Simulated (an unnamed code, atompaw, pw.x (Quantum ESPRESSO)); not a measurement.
# From atom to crystal: PAW (atompaw) potential for carbon

```json
{
 "Element": "C (Z = 6)",
 "Generator": "atompaw 4.2.0.5",
 "Type": "PAW",
 "Functional": "PBE",
 "Relativity": "scalar-relativistic",
 "Frozen core": "[He]",
 "Valence charge": "4",
 "Reference configuration": "2s2 2p2",
 "Partial waves": "2s (bound): rc 1.40 bohr; 2s channel at 1.5 Ry: rc 2.10 bohr; 2p (bound): rc 2.10 bohr; 2p channel at 3.9 Ry: rc 2.10 bohr; 3d channel at 0.3 Ry: rc 2.00 bohr; 3d channel at 1.95 Ry: rc 2.10 bohr",
 "Local potential": "bessel scheme, radius 2.10 bohr",
 "Core correction": "smooth core density matched at 1.45 bohr",
 "Augmentation charge": "sinc compensation charge, radius 1.85 bohr; PAW radius 2.10 bohr; waves and projectors: custom polynom2 7 10 vanderbiltortho"
}
```

Atomic tests: cutoffs needed: 15 Ry and 18 Ry (the cutoffs (Ry, on a coarse ladder) from which the occupation-weighted sum of valence levels, in a spherical-Bessel basis at the reference potential, stays within 10 and 1 mRy of its value at 400 Ry); ghost test: no extra level below or beside the all-electron valence levels (s, p, d, f tested) (spherical-Bessel basis up to 400 Ry, 20 bohr box); lowest eigenvalue of the overlap operator: 0.80 (p channel).

Crystal test: fcc C in pw.x 7.5, no spin, 18³ k-points, Fermi–Dirac smearing 0.01 Ry, cutoffs 40/400 Ry. The reference is all-electron LAPW (unnamed code) with the same functional, mesh and smearing; V0 and B0 come from Birch–Murnaghan fits to the pressures at five volumes. Errors are pseudo minus all-electron; Δ is the rms difference of the E(V) curves that follow from these fits, minima aligned, over ±6 % about the mean V0. Mesh and smearing are coarse, so the numbers serve the comparison and aren't converged zero-temperature values; the lattice is a test structure that the element need not adopt.

All-electron: a0 = 3.083 Å (V0 = 7.33 Å³/atom), B0 = 151.8 GPa.

Problem. How far does the potential miss the all-electron equation of state?

Solution. mean pressure error (GPa): +23.96. The pressure does not cross zero within the volumes sampled, so no fit is given. This is a poor potential for the solid.

| V (Å³/atom) | P all-electron (GPa) | P pseudo (GPa) |
| --- | --- | --- |
| 7.083 | 5.44 | 32.71 |
| 7.270 | 1.19 | 26.66 |
| 7.456 | -2.58 | 21.24 |
| 7.642 | -5.94 | 16.37 |
| 7.829 | -8.92 | 12.00 |

Problem. At the middle volume, how do free energy and pressure move when the wave cutoff is lowered (ecutrho held at 400 Ry)?

Solution.

```json
{"cutoff (Ry)": "18", "shift of F (meV/atom)": "+459.7", "shift of P (GPa)": "+3.55"}
{"cutoff (Ry)": "24", "shift of F (meV/atom)": "+157.4", "shift of P (GPa)": "-8.87"}
{"cutoff (Ry)": "32", "shift of F (meV/atom)": "+8.1", "shift of P (GPa)": "-1.37"}
```

The 8 pw.x runs together took about 34 s on one core of a shared server CPU.
